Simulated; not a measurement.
## Two runs on SbRu

The structure comes from a relaxation in the same program, started in the rocksalt type. Whether it is a known phase or the ground state wasn't checked. The listed cell was then made from it by scaling, straining or moving an atom.

First run: DFT, PBE, all-electron PAW with datasets made for the crystal, scalar-relativistic.

Command: `dft run input.yaml --threads 1 --pin off --max-ram 2048MiB --backend cpu --events-out ev --progress --plain --runs-dir out` The run took 15 s on 1 thread of Arm Neoverse V1 (shared host), peak memory 0.67 GiB.

```yaml
crystal:
  lattice:
    - [0.0, 2.6485722489, 2.6485722489]
    - [2.6485722489, 0.0, 2.6485722489]
    - [2.6485722489, 2.6485722489, 0.0]
  atoms:
    - { symbol: Ru, position: [0.0, 0.0, 0.0] }
    - { symbol: Sb, position: [0.5, 0.5, 0.5] }
kpoints:
  mp_grid: { grid: [12, 12, 12] }
scf:
  occupations: { method: fermi_dirac, width: 0.08 }
hamiltonian:
  xc: pbe
  pseudopotentials: { kind: all_electron, datasets: crystal }
output:
  forces: true
  stress: true
  eigenvalues: true
  efg: { contact_densities: true }
```

Result: converged; pressure 7.84 GPa; 10 SCF iterations.

Spin polarisation is left out, and whether a magnetic state lies lower isn't shown here.

No spin–orbit coupling, which matters for the heavy atoms here.

The input is then changed:

```diff
@@ -8,7 +8,8 @@
     - { symbol: Sb, position: [0.5, 0.5, 0.5] }
 kpoints:
-  mp_grid: { grid: [12, 12, 12] }
+  mp_grid: { grid: [15, 15, 15] }
 scf:
   occupations: { method: fermi_dirac, width: 0.08 }
+  mixing: { algorithm: anderson, beta: 0.5, ndim: 2 }
 hamiltonian:
   xc: pbe
```

Q: Predict the outcome of the changed run.

A: It converged; energy at zero smearing -2.0 meV/atom from the first run; pressure 7.79 GPa; 15 SCF iterations.

The results part of its log:

```
SCF 1 converged in 15 iterations: F = -299662.523734 eV  dr2 = 2.77e-8
  Residual-converged pass: ⟨swp⟩=3.0  Hψ=4817  notcnv=0  max |occ|·‖R‖ = 5.3e-6 eV (tolerance 5.3e-6 eV)  dr2=2.75e-8  dr2_onsite=7.82e-9  max |Δocc| = 5.5e-10
  greatest PAW one-centre occupation: 0.999 electrons in one spin orbital (limit 2), on the Ru atom at site 0 (counted from 0), in its partial waves of l = 0
SCF converged after 15 iterations
Stability not checked: this state was not tested for a lower state beside it, because the mixer in use, unlike msr1, does not test its closes by its own steps (another_mixer; see scf.mixing.algorithm and scf.lower_state_search)
Free energy (F): -299662.523734 eV
Harris-Foulkes:  -299662.523734 eV  (|F-HF|=1.85e-8)
Internal energy: -299662.479673 eV  (E = F + TS)
E sigma→0 (E₀):  -299662.501703 eV
Entropy (-TS):   -0.044061 eV (-22.030 meV/atom)
Past the cutoff: the bands carry plane waves up to 1.75 times it, of which those up to 1.5 times it add -0.000195 eV an atom, each by itself; the spheres take 0.000261 eV an atom off the energy for waves past 1.75 times it
By the cutoff:   a pressure is off by up to 0.007 GPa (1.2 times the spheres' own share and the shells' term, over an atom's volume, and 0.004 GPa: a bound that held against runs at twice the plane waves)
Past the cutoffs: a stress includes 0.0014 GPa for waves and charges beyond them, in addition to the slope of what the spheres take
In the spheres:  the bands' charges fall short by 4.7e-7 e at most (sound up to 1e-3), those of shells solved beside the bands by 5.7e-9 e (sound up to 5e-4)
Fermi energy:    19.994807 eV
--- Per-component energies (eV) ---
  The terms above E_closure are by the made datasets' own strengths, without shells solved beside the bands.
--- Forces (eV/Å), atoms counted from 1 ---
  atom   1  Ru    -0.00000000    -0.00000000    -0.00000000
  atom   2  Sb     0.00000000    -0.00000000     0.00000000
  max |Σ_I F_I| component: 6.13e-29 eV/Å
--- Stress (GPa, compression-positive) ---
        7.793972       0.000000       0.000000
        0.000000       7.793972      -0.000000
       -0.000000      -0.000000       7.793972
  P = ⅓ Tr σ = 7.7940 GPa (77.940 kbar)
  It holds what live shells' own plane waves past their cutoff add
--- PAW observables at the nuclei: V_zz in 10²¹ V/m², potentials from the cell's mean, atoms counted from 1 ---
  atom   1  Ru V_zz =    -0.000000   η = 0.0000   by run symmetry: forbidden
            electrostatic potential = -6800.859372 V   contact ρ = 719492.131109 e/Å³
  atom   2  Sb V_zz =    -0.000000   η = 0.0000   by run symmetry: forbidden
            electrostatic potential = -8417.086044 V   contact ρ = 1349932.552897 e/Å³
--- Band table (eV; the first three rows and the last of 120) ---
  k-point 0: bands = ["-51.9456", "-22.0342", "-22.0342", "-22.0342", "-9.3096", "-9.3096", "-9.2554", "-9.2554", "-9.2554", "7.5550", "17.9454", "17.9454", "17.9454", "18.2302", "18.2302", "21.8643", "21.8643", "21.8643"]
  k-point 1: bands = ["-51.9455", "-22.0358", "-22.0347", "-22.0347", "-9.3082", "-9.3082", "-9.2550", "-9.2546", "-9.2546", "7.6284", "17.8294", "17.9230", "17.9230", "18.1224", "18.1224", "21.5891", "22.0952", "22.0952"]
  k-point 2: bands = ["-51.9453", "-22.0404", "-22.0361", "-22.0361", "-9.3041", "-9.3041", "-9.2537", "-9.2522", "-9.2522", "7.8463", "17.4599", "17.6053", "17.6053", "18.1523", "18.1523", "21.0028", "22.6752", "22.6752"]
  k-point 119: bands = ["-51.9432", "-22.0574", "-22.0565", "-22.0517", "-9.3044", "-9.2796", "-9.2457", "-9.2410", "-9.2214", "10.3859", "15.5262", "15.6068", "16.0886", "19.4046", "19.4657", "19.7813", "20.2988", "20.9540"]
```
